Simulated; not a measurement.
## Notes on TiO₂

```yaml
crystal:
  lattice:
    - [4.50027, 0.00000, 0.00000]
    - [0.00000, 4.50027, 0.00000]
    - [0.00000, 0.00000, 3.09776]
  atoms:
    - { symbol: O, position: [0.30700, 0.30700, 0.00000] }
    - { symbol: O, position: [0.19300, 0.80700, 0.50000] }
    - { symbol: O, position: [0.69300, 0.69300, 0.00000] }
    - { symbol: O, position: [0.80700, 0.19300, 0.50000] }
    - { symbol: Ti, position: [0.00000, 0.00000, 0.00000] }
    - { symbol: Ti, position: [0.50000, 0.50000, 0.50000] }
```

Level: r2SCAN, spin-orbit coupling; 500 eV; 5×5×8 Γ-centred mesh; fermi-dirac occupations (width 0.1 eV); the program, fixed geometry.

The state carries no moments; the state need not be the lowest.

**Charges.** Bader charges in e: Ti +2.39, O -1.20. In the mean Ti gives up most and O takes most.
**Band edges.** Within 0.7 eV of the edges, the states project mainly on O p (97 %) below the gap and on Ti d (91 %) above it.
**Stress.** The pressure is -3.2 GPa (compression positive), so with the atoms held at these fractions the cell would first shrink. The principal stresses -15.1, 2.7, 2.7 GPa differ, so its shape would change too.
**Forces.** The largest is on O3 (and as large on other atoms): 0.29 eV/Å, components (0.21, 0.21, 0.00). It makes 0° with the line to a nearest neighbour, Ti5 at 1.95 Å, pointing towards it.
**Electronic structure.** The gap is 2.20 eV, direct at the points sampled.

Origin: a known structure type with other elements, at an estimated volume, so it need not be a known compound.

Time and hardware: the run behind this (6 atoms in its input) took 87 s of wall time on 2 threads (processor not recorded). The program was a development build.
